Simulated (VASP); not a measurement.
# PbF₂: deformation potentials

PbF₂, Fm-3m (no. 225), 3 atoms in the cell. PBEsol, deformation potentials by finite strains; PAW potentials Pb_d, F (PBE set).

Variation: hydrostatic, xx deformation; Step (strain; for the hydrostatic kind the relative change of volume): 0.01; Strains: hydrostatic, xx.

## Input

INCAR.step1:
```
SYSTEM = PbF2
ALGO = Normal ; EDIFF = 1E-8
EDIFFG = -0.001 ; EFERMI = MIDGAP
ENCUT = 520 ; GGA = PS
IBRION = 2 ; ISIF = 3
ISMEAR = 0 ; LASPH = .TRUE.
LCHARG = .FALSE. ; LREAL = .FALSE.
LWAVE = .FALSE. ; NELM = 100
NSW = 60 ; PREC = Accurate
SIGMA = 0.01
```

INCAR.step2, as INCAR.step1 but for:
```
- EDIFFG = -0.001
- IBRION = 2
- ISIF = 3
- NSW = 60
+ ISYM = 0
+ NBANDS = 22
```

INCAR.step3, as INCAR.step2 but for:
```
- ISYM = 0
- NBANDS = 22
+ EDIFFG = -0.001
+ IBRION = 2
+ ISIF = 2
+ NSW = 40
```

INCAR.step4, as INCAR.step3 but for:
```
- EDIFFG = -0.001
- IBRION = 2
- ISIF = 2
- NSW = 40
+ ICORELEVEL = 1
+ NBANDS = 22
```

KPOINTS.step1:
```
k-points
0
Gamma
  9 9 9
```

KPOINTS.step2:
```
k-points
0
Gamma
  8 8 8
```

KPOINTS.step3:
```
k-points
0
Gamma
  7 7 7
```

KPOINTS_OPT:
```
Gamma, valence top, conduction bottom
7
Reciprocal
 0.0000000000  0.0000000000  0.0000000000 1
-0.2500000000  0.5000000000  0.2500000000 1
 0.2500000000 -0.2500000000  0.5000000000 1
 0.5000000000  0.2500000000 -0.2500000000 1
 0.5000000000  0.5000000000  0.0000000000 1
 0.0000000000  0.5000000000  0.5000000000 1
 0.5000000000  0.0000000000  0.5000000000 1
```

POSCAR.step1:
```
PbF2
1.0
    0.0000000000      2.9636600000      2.9636600000
    2.9636600000      0.0000000000      2.9636600000
    2.9636600000      2.9636600000      0.0000000000
Pb F
1 2
Direct
    0.0000000000      0.0000000000      0.0000000000
    0.7500000000      0.7500000000      0.7500000000
    0.2500000000      0.2500000000      0.2500000000
```

POSCAR.step2:
```
Pb F
 1.0000000000000000
    -0.0000000000000000    2.9468114719819791    2.9468114719819791
     2.9468114719819791   -0.0000000000000000    2.9468114719819791
     2.9468114719819791    2.9468114719819791    0.0000000000000000
 Pb  F
   1   2
Direct
  0.0000000000000000  0.0000000000000000 -0.0000000000000000
  0.7500000000000000  0.7500000000000000  0.7500000000000000
  0.2500000000000000  0.2500000000000000  0.2500000000000000
```

POSCAR.step3:
```
Pb F
 1.0000000000000000
    -0.0000000000000000    2.9370051200751708    2.9370051200751708
     2.9370051200751708   -0.0000000000000000    2.9370051200751708
     2.9370051200751708    2.9370051200751708    0.0000000000000000
 Pb  F
   1   2
Direct
  0.0000000000000000  0.0000000000000000 -0.0000000000000000
  0.7500000000000001  0.7500000000000001  0.7500000000000001
  0.2500000000000000  0.2500000000000000  0.2500000000000000
```

POSCAR.step4:
```
Pb F
   1.00000000000000
     0.0000000000000000    2.9370051200751708    2.9370051200751708
     2.9370051200751708    0.0000000000000000    2.9370051200751708
     2.9370051200751708    2.9370051200751708    0.0000000000000000
  Pb              F
     1     2
Direct
     0.0000000000000000    0.0000000000000000    0.0000000000000000
     0.7500000000000000    0.7500000000000000    0.7500000000000000
     0.2500000000000000    0.2500000000000000    0.2500000000000000
```

POSCAR.step5:
```
Pb F
 1.0000000000000000
    -0.0000000000000000    2.9566505662687925    2.9566505662687925
     2.9566505662687925   -0.0000000000000000    2.9566505662687925
     2.9566505662687925    2.9566505662687925    0.0000000000000000
 Pb  F
   1   2
Direct
  0.0000000000000000  0.0000000000000000 -0.0000000000000000
  0.7500000000000002  0.7500000000000002  0.7499999999999999
  0.2500000000000000  0.2500000000000000  0.2499999999999999
```

POSCAR.step6:
```
Pb F
   1.00000000000000
     0.0000000000000000    2.9566505662687925    2.9566505662687925
     2.9566505662687925    0.0000000000000000    2.9566505662687925
     2.9566505662687925    2.9566505662687925    0.0000000000000000
  Pb              F
     1     2
Direct
     0.0000000000000000    0.0000000000000000    0.0000000000000000
     0.7500000000000000    0.7500000000000000    0.7500000000000000
     0.2500000000000000    0.2500000000000000    0.2500000000000000
```

POSCAR.step7:
```
Pb F
 1.0000000000000000
     0.0000000000000000    2.9468114719819791    2.9468114719819791
     2.9173433572621592    0.0000000000000000    2.9468114719819791
     2.9173433572621592    2.9468114719819791    0.0000000000000000
 Pb  F
   1   2
Direct
  0.0000000000000000  0.0000000000000000  0.0000000000000000
  0.7500000000000001  0.7499999999999998  0.7499999999999999
  0.2500000000000001  0.2499999999999999  0.2500000000000000
```

POSCAR.step8:
```
Pb F
   1.00000000000000
     0.0000000000000000    2.9468114719819791    2.9468114719819791
     2.9173433572621592    0.0000000000000000    2.9468114719819791
     2.9173433572621592    2.9468114719819791    0.0000000000000000
  Pb              F
     1     2
Direct
     0.0000000000000000    0.0000000000000000    0.0000000000000000
     0.7500000000000000    0.7500000000000000    0.7500000000000000
     0.2500000000000000    0.2500000000000000    0.2500000000000000
```

POSCAR.step9:
```
Pb F
 1.0000000000000000
     0.0000000000000000    2.9468114719819791    2.9468114719819791
     2.9762795867017990    0.0000000000000000    2.9468114719819791
     2.9762795867017990    2.9468114719819791    0.0000000000000000
 Pb  F
   1   2
Direct
  0.0000000000000000  0.0000000000000000 -0.0000000000000000
  0.7500000000000000  0.7499999999999999  0.7500000000000000
  0.2500000000000000  0.2500000000000000  0.2500000000000000
```

POSCAR.step10:
```
Pb F
   1.00000000000000
     0.0000000000000000    2.9468114719819791    2.9468114719819791
     2.9762795867017990    0.0000000000000000    2.9468114719819791
     2.9762795867017990    2.9468114719819791    0.0000000000000000
  Pb              F
     1     2
Direct
     0.0000000000000000    0.0000000000000000    0.0000000000000000
     0.7500000000000000    0.7500000000000000    0.7500000000000000
     0.2500000000000000    0.2500000000000000    0.2500000000000000
```

Commands (each step's output is kept before the next begins):
```
cat potpaw_PBE.64/Pb_d/POTCAR potpaw_PBE.64/F/POTCAR > POTCAR
cp INCAR.step1 INCAR
cp KPOINTS.step1 KPOINTS
cp POSCAR.step1 POSCAR
mpirun -np 2 vasp_std > vasp.out
cp CONTCAR POSCAR
cp INCAR.step2 INCAR
cp KPOINTS.step2 KPOINTS
cp POSCAR.step2 POSCAR
mpirun -np 2 vasp_std > vasp.out
cp INCAR.step3 INCAR
cp KPOINTS.step3 KPOINTS
cp POSCAR.step3 POSCAR
mpirun -np 2 vasp_std > vasp.out
cp INCAR.step4 INCAR
cp POSCAR.step4 POSCAR
mpirun -np 2 vasp_std > vasp.out
cp INCAR.step3 INCAR
cp POSCAR.step5 POSCAR
mpirun -np 2 vasp_std > vasp.out
cp INCAR.step4 INCAR
cp POSCAR.step6 POSCAR
mpirun -np 2 vasp_std > vasp.out
cp INCAR.step3 INCAR
cp POSCAR.step7 POSCAR
mpirun -np 2 vasp_std > vasp.out
cp INCAR.step4 INCAR
cp POSCAR.step8 POSCAR
mpirun -np 2 vasp_std > vasp.out
cp INCAR.step3 INCAR
cp POSCAR.step9 POSCAR
mpirun -np 2 vasp_std > vasp.out
cp INCAR.step4 INCAR
cp POSCAR.step10 POSCAR
mpirun -np 2 vasp_std > vasp.out
```

## Result

- Gap deformation potential per relative change of volume (eV): 0.34
- The same for the direct gap at Gamma per relative change of volume (eV): -7.21
- Gap deformation potential per strain xx, mean over the states that are equal without strain (eV): 0.34
- The same for the direct gap at Gamma per strain xx, mean over the states that are equal without strain (eV): -7.21

Shift of the valence top, mean over its states that are equal at rest, against the deepest core levels (eV):

| k point | per relative change of volume | per strain xx |
|---|---|---|
| -0.250 0.500 0.250 | -3.46 | -2.39 |
| 0.250 -0.250 0.500 | -3.46 | -2.39 |
| 0.500 0.250 -0.250 | -3.46 | -5.61 |

Shift of the conduction bottom, mean over its states that are equal at rest, against the deepest core levels (eV):

| k point | per relative change of volume | per strain xx |
|---|---|---|
| 0.500 0.500 0.000 | -3.13 | -4.09 |
| 0.000 0.500 0.500 | -3.13 | -1.21 |
| 0.500 0.000 0.500 | -3.13 | -4.09 |

Limits: Runs without spin-orbit coupling miss its shifts and splittings of the bands, which are large with heavy elements; shifts of single edges take the deepest core levels as the reference, which a strain moves a little too.

VASP 6.6.1 took 299 s on 2 cores (Intel Xeon Platinum 8259CL @ 2.50GHz (Skylake/Cascade Lake)), a shared host.
